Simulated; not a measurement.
# Energy ranking of Ta₂Al₃Sn structures

Method: DFT PBE, scalar-relativistic, plane waves, PAW. Settings: cutoff 420 eV, Γ-centred meshes spaced at most about 0.3 Å⁻¹, and about 0.25 Å⁻¹ or finer for metals (2π included), Gaussian smearing. No spin polarisation.

Energies over the elements count from the elements' standard structures at the same level, with no fitted energy shifts. The references include grey tin.

These are static total energies at zero pressure. Larger cells and other orderings weren't all tried, so the list isn't exhaustive. Spin–orbit coupling, which can matter for Ta, is left out.

Invented guesses were relaxed alike, and ends that match in structure were merged. ΔE counts from the first row. Coordination counts all near atoms (those within 1.25 times the shortest distance at each site; a plus sign parts nearer from farther groups; a slash parts the counts of unlike sites). The ends were matched against large subsets of the Crystallography Open Database and the Materials Project, so a missing match doesn't prove that a structure is unreported.

```tsv
#	reached from	type and space group	atoms	Å³/atom	coordination	ΔE (meV/atom)	gap on mesh (eV)	in databases
1	a relaxed cell, shaken at random and relaxed again	Amm2 (No. 38)	6	17.9	Ta 12, Al 12, Sn 12	0	0.00	no match
2	a relaxed cell, shaken at random and relaxed again	P-62m (No. 189)	6	18.1	Ta 12, Al 12, Sn 12	13	0.00	no match
3	PrGa2Co3 type (P6/mmm)	P6/mmm (No. 191)	6	19.0	Ta 12, Al 8, Sn 6+12	27	0.00	no match
4	Mn3CoAs2 type (P-4m2)	P-4m2 (No. 115)	6	18.2	Ta 9, Al 9/12, Sn 12	280	0.00	no match
5	ErGa2Cu3 type (Cmmm)	Cmmm (No. 65)	6	20.0	Ta 8, Al 8/11, Sn 2+16	374	0.00	no match
6	random cell	P6/mmm (No. 191)	6	20.2	Ta 8, Al 8, Sn 8	582	0.00	no match
```

The lowest: Space group Amm2 (No. 38), orthorhombic, a = 4.829 Å, b = 8.860 Å, c = 5.016 Å. Around Ta lie 7 Al at 2.87–2.98 Å, 3 Ta at 2.88–3.01 Å and 2 Sn at 2.96 Å; around Al on a site of symmetry m lie 5 Al at 2.85–3.07 Å, 3 Sn at 2.90–2.97 Å and 4 Ta at 2.91–2.93 Å; Al on a site of symmetry mm2 is surrounded by 6 Ta at 2.87–2.98 Å, 4 Al at 2.96 Å and 2 Sn at 2.99 Å; Sn has 8 Al at 2.90–2.99 Å and 4 Ta at 2.96 Å. Its energy over the elements is −0.08 eV/atom. It lies below the elements, which doesn't yet make it stable against other compounds or structures. An observed structure of this formula, if there is one, may be missing.

```cif
data_structure
_symmetry_space_group_name_H-M 'Amm2'
_symmetry_Int_Tables_number 38
_cell_length_a 4.8294
_cell_length_b 8.8605
_cell_length_c 5.0156
_cell_angle_alpha 90.000
_cell_angle_beta 90.000
_cell_angle_gamma 90.000
_cell_volume 214.62
loop_
_atom_site_label
_atom_site_type_symbol
_atom_site_symmetry_multiplicity
_atom_site_Wyckoff_symbol
_atom_site_fract_x
_atom_site_fract_y
_atom_site_fract_z
_atom_site_occupancy
Ta1 Ta 4 d 0.00000 0.32997 0.16830 1
Al1 Al 4 e 0.50000 0.17312 0.00060 1
Al2 Al 2 a 0.00000 0.00000 0.15559 1
Sn1 Sn 2 b 0.50000 0.00000 0.50661 1
```

The second: Space group P-62m (No. 189), hexagonal, a = 5.108 Å, c = 4.813 Å. Ta is surrounded by 6 Al at 2.89 Å, 3 Sn at 2.95 Å and 3 Ta at 2.95 Å; Al has 4 Al at 2.78 Å, 4 Ta at 2.89 Å, 2 Sn at 3.08 Å and 2 Al at 3.32 Å; around Sn lie 6 Ta at 2.95 Å and 6 Al at 3.08 Å. Counting all near atoms, the first and the second both have Ta 12, Al 12, Sn 12. Shaken at random and relaxed again, row 3 falls into row 2, 14 meV/atom lower, so it is a saddle point or a shallow minimum. Shaken at random and relaxed again, row 5 falls into row 1, 0.37 eV/atom lower, so it is a saddle point or a shallow minimum. Cells without such a test can be saddle points.

```xyz
6
Lattice="5.1080 0.0000 0.0000 -2.5540 4.4236 0.0000 0.0000 0.0000 4.8129" Properties=species:S:1:pos:R:3 pbc="T T T"
Ta    0.0000    2.9491    2.4065
Ta    2.5540    1.4745    2.4065
Al    1.9164    0.0000    0.0000
Al   -0.9582    1.6597    0.0000
Al    1.5958    2.7640    0.0000
Sn    0.0000    0.0000    2.4065
```

Some structure types and database cells were kept out of the candidates from the start, so a known form may be missing.
